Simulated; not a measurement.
Method: DFT PBE, scalar-relativistic, plane waves, PAW, and for the lanthanide a 4f-in-core norm-conserving potential. The screen uses 660 eV, coarse Γ-centred meshes (up to 0.6 Å⁻¹ on the start cell), Gaussian smearing of 0.2 eV, tolerances of 0.08 eV/Å and 0.8 GPa and 16 steps at most, with the symmetry of each start kept. No spin polarisation. Energies are free energies per atom, good to about 0.1 eV/atom between metallic cells, end volumes are rough, and groups of ends are read at 0.1 Å.

These relaxed cells of NdMo both derive from the bcc lattice, more or less distorted, and differ in how Nd and Mo are arranged on its sites.

Cell 1.

```
CELL_PARAMETERS angstrom
0.00000 3.52448 3.52448
3.52448 0.00000 3.52448
3.52448 3.52448 0.00000
ATOMIC_POSITIONS crystal
Nd 0.75000 0.75000 0.75000
Nd 0.50000 0.50000 0.50000
Mo 0.25000 0.25000 0.25000
Mo 0.00000 0.00000 0.00000
```

Cell 2.

```
CELL_PARAMETERS angstrom
3.58186 0.00000 0.00000
0.00000 3.58186 0.00000
0.00000 0.00000 3.58186
ATOMIC_POSITIONS crystal
Nd 0.50000 0.50000 0.50000
Mo 0.00000 0.00000 0.00000
```

Q: Which ordering is lower in energy, and by how much?

A: Cell 1 (Fd-3m) is lower; cell 2 (Pm-3m) lies about 0.16 eV/atom higher. Cell 1, 21.9 Å³/atom: around Nd lie 4 Mo at 3.05 Å, 4 Nd at 3.05 Å and 6 Mo at 3.52 Å; Mo is surrounded by 4 Mo at 3.05 Å, 4 Nd at 3.05 Å and 6 Nd at 3.52 Å. Cell 2, 23.0 Å³/atom: Nd is surrounded by 8 Mo at 3.10 Å and 6 Nd at 3.58 Å; Mo is surrounded by 8 Nd at 3.10 Å and 6 Mo at 3.58 Å. Another cell of the search lies lower still, by about 0.32 eV/atom.

Cells relaxed within their symmetry can be saddle points. Other orderings may lie lower. Some structure types and database cells were kept out of the candidates from the start, so a known form may be missing.

The lanthanide is trivalent by construction, without f bands, f moments or other valences.

Of two of the runs behind this (PBE cell relaxation; inputs of 2 to 4 atoms), the shorter took 2.8 s of wall time and the longer 11 s, on one thread of Intel Xeon 6975P-C (Granite Rapids). Launch command: `dft run input.yaml --threads 1 --pin off --max-ram 2816MiB --backend cpu --events-out ev --progress --plain --runs-dir out`. The hosts were shared, so the times are rough. The program was a development build.
